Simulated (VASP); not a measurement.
AlAs in VASP 6.6.1, single-point calculation

INCAR

```
NSW = 0
ISIF = 2
LCHARG = .FALSE.
LWAVE = .FALSE.
NBANDS = 11
SIGMA = 0.02
GGA = PE
LASPH = .TRUE.
ISMEAR = -1
ENCUT = 520
LREAL = .FALSE.
IBRION = -1
EDIFF = 1E-9
PREC = Accurate
NELM = 120
```

KPOINTS

```
KPOINTS created by Atomic Simulation Environment
0
Gamma
8 8 8
0 0 0
```

POSCAR

```
Al As
 1.0000000000000000
     0.0000000000000000    2.8389246376999999    2.8673138841000001
     2.8389246376999999    0.0000000000000000    2.8673138841000001
     2.8389246376999999    2.8389246376999999    0.0000000000000000
 Al  As
   1   1
Cartesian
  0.0000000000000000  0.0000000000000000  0.0000000000000000
  1.4194623188500000  1.4194623188500000  1.4336569420499998
```

The recommended PBE PAW datasets give the neutral cell 8 valence electrons.

Command

```
mpirun -np 1 vasp_std
```

**Question.** Predict the outcome of this run.

**Answer.** It converged. Results: gap between bands v and c on the k mesh 1.44 eV; least direct gap on the k mesh 1.89 eV; pressure 1.3 GPa. Band v is the last that the valence electrons fill when counted band by band, and c is the next.

OSZICAR

```
N       E                     dE             d eps       ncg     rms          rms(c)
DAV:   1     0.141200840800E+02    0.14120E+02   -0.29272E+03  1306   0.539E+02
DAV:   2    -0.856567148432E+01   -0.22686E+02   -0.21319E+02  1669   0.877E+01
DAV:   3    -0.959427842806E+01   -0.10286E+01   -0.10263E+01  1647   0.184E+01
DAV:   4    -0.960228839032E+01   -0.80100E-02   -0.80093E-02  1514   0.193E+00
DAV:   5    -0.960243636527E+01   -0.14797E-03   -0.14797E-03  1587   0.255E-01    0.317E+00
DAV:   6    -0.941483649127E+01    0.18760E+00   -0.33901E-01  1439   0.209E+00    0.183E+00
DAV:   7    -0.938308998054E+01    0.31747E-01   -0.16475E-01  1493   0.159E+00    0.676E-01
DAV:   8    -0.938368286534E+01   -0.59288E-03   -0.11186E-02  1421   0.492E-01    0.110E-01
DAV:   9    -0.938379222277E+01   -0.10936E-03   -0.41583E-04  1586   0.116E-01    0.618E-02
DAV:  10    -0.938393010805E+01   -0.13789E-03   -0.18646E-04  1448   0.728E-02    0.712E-03
DAV:  11    -0.938393374101E+01   -0.36330E-05   -0.20920E-05  1560   0.194E-02    0.572E-03
DAV:  12    -0.938393369962E+01    0.41390E-07   -0.20015E-06  1515   0.690E-03    0.175E-03
DAV:  13    -0.938393390012E+01   -0.20050E-06   -0.20254E-07  1589   0.235E-03    0.147E-03
DAV:  14    -0.938393388693E+01    0.13192E-07   -0.32001E-08  1508   0.765E-04    0.128E-04
DAV:  15    -0.938393388812E+01   -0.11889E-08   -0.19380E-09  1515   0.221E-04    0.109E-04
DAV:  16    -0.938393388941E+01   -0.12943E-08   -0.63347E-11   835   0.452E-05    0.255E-05
DAV:  17    -0.938393388977E+01   -0.35408E-09   -0.59488E-12   781   0.143E-05
   1 F= -.93839339E+01 E0= -.93839339E+01  d E =-.242623E-10
```

On sound settings PBE gives a gap of 1.44 eV on its mesh and a pressure of 1.3 GPa for the intended cell.

Cost: the VASP run behind this (2 atoms in its input) took 32 s (wall time) on one MPI rank of Intel Xeon Platinum 8488C. The host was shared with other jobs.
